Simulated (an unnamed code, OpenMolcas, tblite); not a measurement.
Computed against measured: dipole moment

6 molecules; the dipole moment in D, computed less measured. Shapes, held fixed at every level: PBE0-D4/def2-TZVP. No vibrational averaging. Dipoles are compared by magnitude; molecules under 1 D, whose direction can flip, are left out. Programs: unnamed code, OpenMolcas 26.06, tblite 0.8.0. A level may come from different programs for different species; with the same settings they agree closely. Measured values: NIST CCCBDB.

Levels: A = GFN1-xTB; B = BLYP/6-311+G**; C = revPBE/6-311+G**; D = BHLYP/6-311+G**.

| molecule | measured | A | B | C | D |
| --- | --- | --- | --- | --- | --- |
| CHCl3 (chloroform) | 1.01 | +0.41 | +0.11 | +0.12 | +0.22 |
| SO2F2 (sulfuryl fluoride) | 1.12 | +0.18 | -0.21 | -0.20 | -0.14 |
| C2H2Cl2 (cis-1,2-Dichloroethene) | 1.90 | +0.32 | -0.17 | -0.16 | +0.11 |
| C3H3N (acrylonitrile) | 3.87 | -0.11 | +0.07 | +0.04 | +0.31 |
| C2H4F2 (1,1-difluoroethane) | 2.27 | +0.47 | +0.04 | -0.02 | +0.27 |
| C3H4O (SMILES O=C1CC1) | 2.67 | +0.93 | +0.24 | +0.18 | +0.55 |

Q: Which level does best on this set, which worst, and which err to one side?

A: 
| level | kind | mean error | mean absolute error | worst case |
| --- | --- | --- | --- | --- |
| GFN1-xTB | semi-empirical | +0.367 | 0.403 | C3H4O |
| BLYP/6-311+G** | GGA | +0.013 | 0.140 | C3H4O |
| revPBE/6-311+G** | GGA | -0.007 | 0.120 | SO2F2 |
| BHLYP/6-311+G** | global hybrid | +0.220 | 0.267 | C3H4O |

On this set revPBE/6-311+G** has the smallest mean absolute error and GFN1-xTB the largest. GFN1-xTB is too high in 5 of 6; BLYP/6-311+G** is too high in 4 of 6; BHLYP/6-311+G** is too high in 5 of 6. The smallest two are near a tie. The set is small.

Replacing half of the semilocal exchange with exact exchange raises the dipole in every molecule, as the step from BLYP to BHLYP shows. Exact exchange favours more localised charge and so strengthens the polarity of bonds to O, N, F and Cl, whereas semilocal exchange tends to spread that charge back. The increase helps where BLYP falls short, in sulfuryl fluoride and cis-1,2-dichloroethene, but worsens the other four. The nearly vanishing mean errors of the two GGAs therefore reflect cancellation between molecules, not uniformly accurate densities.

Sulfuryl fluoride is a delicate case because its small net moment is the difference between opposing SO2 and SF2 contributions; limited polarisation functions on sulfur may also matter. Cyclopropanone is too polar at every level, which suggests a shared contribution from the geometry or the reference value on top of the functional error. GFN1-xTB exaggerates it most, probably because its minimal valence basis describes the polarisation of the strained carbonyl ring too crudely.

Cost: PBE0-D4/def2-TZVP vibrational analysis in the unnamed code (3 runs, 5 to 8 atoms), 19 to 87 s each on 2 to 4 threads. Some hosts were shared, and the unnamed code was a development build.
